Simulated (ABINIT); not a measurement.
A run of ABINIT 10.8.3 (patched build) is set up as follows.

run.abi

```
# Pseudopotentials
pp_dirpath "./"
pseudos "Cu.GGA_PBE-JTH.xml, O.GGA_PBE-JTH.xml"

# Structure
acell 5.3598776583 5.3598776558 5.2309750363
rprim
     1.0000000000     0.0000000000     0.0000000000
    -0.4999999985     0.8660254047     0.0000000000
     0.0000000000     0.0000000000     1.0000000000
ntypat 2
znucl 29 8
natom 2
typat 1 2
xred
     0.0118650000     0.0046010000    -0.0191100000
     0.6452750000     0.3278360000     0.5076110000
chkprim 0
chksymtnons 0
tolsym 1.0e-6

# Plane-wave basis
ecut 707.496042 eV
pawecutdg 48.0
pawxcdev 0

# k points
kptopt 1
ngkpt 11 11 10
nshiftk 1
shiftk 0.0 0.0 0.0

# Exchange and correlation
ixc 11

# Bands and occupations
nband 17
occopt 3
tsmear 0.05 eV

# SCF cycle
nstep 100
tolvrs 1.0e-9

# Output
iomode 3
prtwf 0
prteig 0
prtebands 0
enunit 2
prtden 1
prtvha 1
prtvclmb 1
prtpot 1
```

Potentials or basis: JTH PAW PBE v2.0.

Run with:

```bash
$ mpirun --bind-to none -np 4 abinit run.abi > log 2>&1
```

Problem. Estimate the largest force.

Solution. 0.284 eV/Å.

Problem. What does it give for the band gap on the k mesh?

Solution. None (metal or under the smearing width).

Stress tensor (GPa, compression positive):
```
 3.68 -0.36 -0.78
-0.36  3.30 -0.29
-0.78 -0.29 -6.64
```

Caveat: an odd number of electrons without spin polarisation forces a metal; a magnetic or distorted state may lie lower; the run has no spin polarisation; semilocal functionals often make such compounds metallic where correlation or magnetic order opens a gap, which also shifts bond lengths.

Cost: a run of the PBE single point behind this (2 atoms in its input) took 67 s (wall time) on 4 MPI ranks of Arm Neoverse V2. The host was shared with other jobs.
